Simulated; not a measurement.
## Structure optimisation: hafnium, omega (AlB2-type)

Theory: DFT, PBE, plane waves (420 eV) with PAW, scalar-relativistic.

k-point mesh 7×7×10, Fermi-Dirac smearing 0.1 eV, no spin polarisation. Cell and atoms relax.

Starting structure:

```xyz
3
Lattice="5.0196 0.0000 0.0000 -2.5098 4.3471 0.0000 0.0000 0.0000 3.0770" Properties=species:S:1:pos:R:3 pbc="T T T"
Hf    0.0000    0.0000    0.0000
Hf    0.0000    2.8980    1.5385
Hf    2.5098    1.4490    1.5385
```

Problem. What cell does the relaxation end in?

Solution. P6/mmm with a = 4.995 Å, c = 3.102 Å (c/a = 0.621); 22.34 Å³ per atom against 22.38 at the start (-0.2 %).

Problem. How much energy does the relaxation gain?

Solution. 1.5 meV per atom.

Run time: the PBE relaxation behind this (3 atoms in its input) took 57 s (wall time) on one thread (processor not recorded). The program was a development build.
